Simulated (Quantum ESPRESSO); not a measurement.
Wanted: the native input for a Quantum ESPRESSO 7.5 run.

| Property | Result |
| --- | --- |
| Task | single point |
| Functional | PBE |
| Potentials or basis | SSSP 1.3 efficiency PBE |
| Cutoff | 748 eV |
| Density cutoff | 5987 eV |
| k mesh | 9 × 9 × 6 |
| Occupations | fermi-dirac, width 0.05 eV |
| Spin | no spin polarisation |
| Mixing beta | 0.5 |
| Most SCF iterations | 120 |
| SCF threshold | 4e-10 Ry |

Crystal: MgSe.

```xyz
2
Lattice="3.0541 0.0000 0.0000 0.0000 3.1121 0.0000 0.0000 0.0000 4.8771" Properties=species:S:1:pos:R:3 pbc="T T T"
Mg   -0.0088    0.0139   -0.0109
Se    0.0291    1.5177    2.4347
```

The cell was built by a generator and needn't be a form met in nature.

The cell isn't the ideal one: atoms moved at random, drawn with an rms of 0.05 Å.

These files were run (other wordings do the same):

pw.in

```
&CONTROL
  calculation = 'scf'
  prefix = 'pwscf'
  outdir = './tmp'
  pseudo_dir = './pseudo'
  tprnfor = .true.
  tstress = .true.
  disk_io = 'nowf'
/
&SYSTEM
  ibrav = 0
  nat = 2
  ntyp = 2
  ecutwfc = 55
  ecutrho = 440
  nbnd = 9
  occupations = 'smearing'
  smearing = 'fd'
  degauss = 0.00367493
/
&ELECTRONS
  conv_thr = 4d-10
  electron_maxstep = 120
  mixing_beta = 0.5
/
ATOMIC_SPECIES
Mg    24.3050 Mg.pbe-n-kjpaw_psl.0.3.0.UPF
Se    78.9710 Se_pbe_v1.uspp.F.UPF
CELL_PARAMETERS angstrom
   3.0541022600    0.0000000000    0.0000000000
   0.0000000000    3.1121116000    0.0000000000
   0.0000000000    0.0000000000    4.8771131200
ATOMIC_POSITIONS crystal
Mg    -0.0028790000    0.0044730000   -0.0022340000
Se     0.0095390000    0.4876750000    0.4992160000
K_POINTS automatic
9 9 6 0 0 0
```

Potentials or basis: SSSP 1.3 efficiency PBE.

Launch:

```console
$ OMP_NUM_THREADS=1 pw.x -in pw.in > pw.out
```

Results of the run:

* Pressure: -0.3 GPa
* Largest force: 0.033 eV/Å
* Band gap on the k mesh: none (metal or under the smearing width)

Run time: 78 s on 1 thread of Arm Neoverse V1 (shared host), peak memory 0.28 GiB.
